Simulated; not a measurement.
Cu Kα1 powder pattern (kinematic, no thermal factors).
2θ (°) (relative intensity): 14.46 (1), 14.47 (2), 19.72 (7), 25.19 (34), 25.19 (64), 26.86 (70), 28.60 (49), 28.61 (100), 29.16 (1), 29.17 (3), 30.64 (1), 30.64 (2), 32.19 (2), 37.15 (16), 37.16 (28), 38.91 (1), 38.91 (2), 40.07 (3), 41.31 (1), 43.49 (1), 44.38 (52), 44.38 (26), 47.91 (2), 47.92 (1), 48.54 (26), 48.54 (53), 51.70 (4), 51.71 (8), 52.64 (40), 52.64 (20), 53.65 (9), 53.66 (17), 55.36 (4), 59.22 (3), 59.22 (7), 61.75 (1), 61.75 (3), 67.86 (9), 67.86 (18), 70.46 (3), 70.47 (3), 70.47 (3), 72.09 (7), 72.10 (7), 72.11 (7), 73.15 (1), 73.55 (7), 73.56 (3), 76.67 (6), 76.67 (13), 76.91 (4), 76.91 (3), 76.92 (3), 79.17 (1), 81.70 (4), 81.72 (8), 84.74 (9), 84.74 (10), 84.75 (9), 87.91 (4), 87.93 (9), 88.35 (2)

The pattern is computed from a structure relaxed with DFT PBE, scalar-relativistic, plane waves, PAW. No spin polarisation. Its elements are Cd, S, Zn.

Task: Give the structure.

Result: ZnCd2S3.
Space group Cmc2_1 (No. 36). a = 12.236 Å, b = 7.066 Å, c = 6.633 Å, α = 90.00°, β = 90.00°, γ = 90.00°
| atom | site | symmetry | x | y | z |
| --- | --- | --- | --- | --- | --- |
| Zn | 4a | m.. | 0.5000 | 0.3398 | 0.9964 |
| Cd | 8b | 1 | 0.6633 | 0.8300 | 0.9959 |
| S | 8b | 1 | 0.6570 | 0.8233 | 0.6091 |
| S | 4a | m.. | 0.5000 | 0.3536 | 0.6387 |

A pattern alone doesn't exclude other cells with like lines; this is the one computed.

It was reached by relaxing an invented guess, and it needn't be the stable form of this composition.

Wall times with 12 atoms in the input, where recorded: PBE cell relaxation, 2.5 min; PBE single point, 4.2 min. They ran on 4 threads of Intel Xeon at 2.5 GHz (Skylake/Cascade Lake). Launch command: `dft run input.yaml --threads 4 --pin off --max-ram 8192MiB --backend cpu --events-out ev --progress --plain --runs-dir out`. Each time covers all that its run computed. The hosts were shared with other jobs. The program was a development build.
